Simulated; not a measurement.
Start of a relaxation of Si4N:

Space group P-6m2 (No. 187). a = 3.798 Å, b = 3.798 Å, c = 7.296 Å, α = 90.00°, β = 90.00°, γ = 120.00°
```json
{"atom": "Si", "site": "2g", "symmetry": "3m.", "x": "0.0000", "y": "0.0000", "z": "0.7740"}
{"atom": "Si", "site": "2h", "symmetry": "3m.", "x": "0.3333", "y": "0.6667", "z": "0.3360"}
{"atom": "N", "site": "1a", "symmetry": "-6m2", "x": "0.0000", "y": "0.0000", "z": "0.0000"}
```

Computed with DFT PBE, scalar-relativistic, plane waves, PAW. Cutoff 420 eV, Gaussian smearing, Γ-centred meshes. Cell and atoms relax first on a coarse mesh, the cell is then made exact in the group found at 0.06 to 0.08 Å, and last on a converged mesh; the steps can't lower the symmetry of their start. No spin polarisation.

A guess keeps its type if space group and coordination stay and the shape of the cell changes little (axis ratios within about 15 %, angles within 6°); the volume may change.

Q: Will the relaxed cell still be of the starting type?

A: It keeps its type. The symmetry stays P-6m2 (No. 187). The volume per atom grows by 4.1 %, from 18.2 to 19.0 Å³. The shortest distance stays 1.65 Å (Si–N). The ratio c/a of the conventional cell changes by a factor of 1.02. Counting neighbours within 15 % of an atom's shortest distance, the start has N 2, Si 1/4 and the end N 2, Si 1/4.

The last run used a 12×12×4 mesh (in the run's order of axes) for its 5-atom cell and Gaussian smearing of 0.10 eV. A later test with randomly moved atoms came back to the same energy, though modes that don't fit the test's cell weren't probed. Another cell of the same search, in P-1, lies 97 meV/atom lower, so this cell isn't the stable form at this level.

In counts of neighbours, a slash parts the counts of unlike sites.

Wall times, where recorded: PBE single point (2 runs, 5 atoms), 6.6 to 7 s each; PBE cell relaxation (3 runs, 5 to 10 atoms), 7.3 s to 3.3 min each. They ran on one thread of Intel Xeon Platinum 8375C (Ice Lake). Launch command: `dft run input.yaml --threads 1 --pin off --max-ram 2560MiB --backend cpu --events-out ev --progress --plain --runs-dir out`. This isn't a like-for-like benchmark. The hosts were shared with other jobs. The program was a development build.
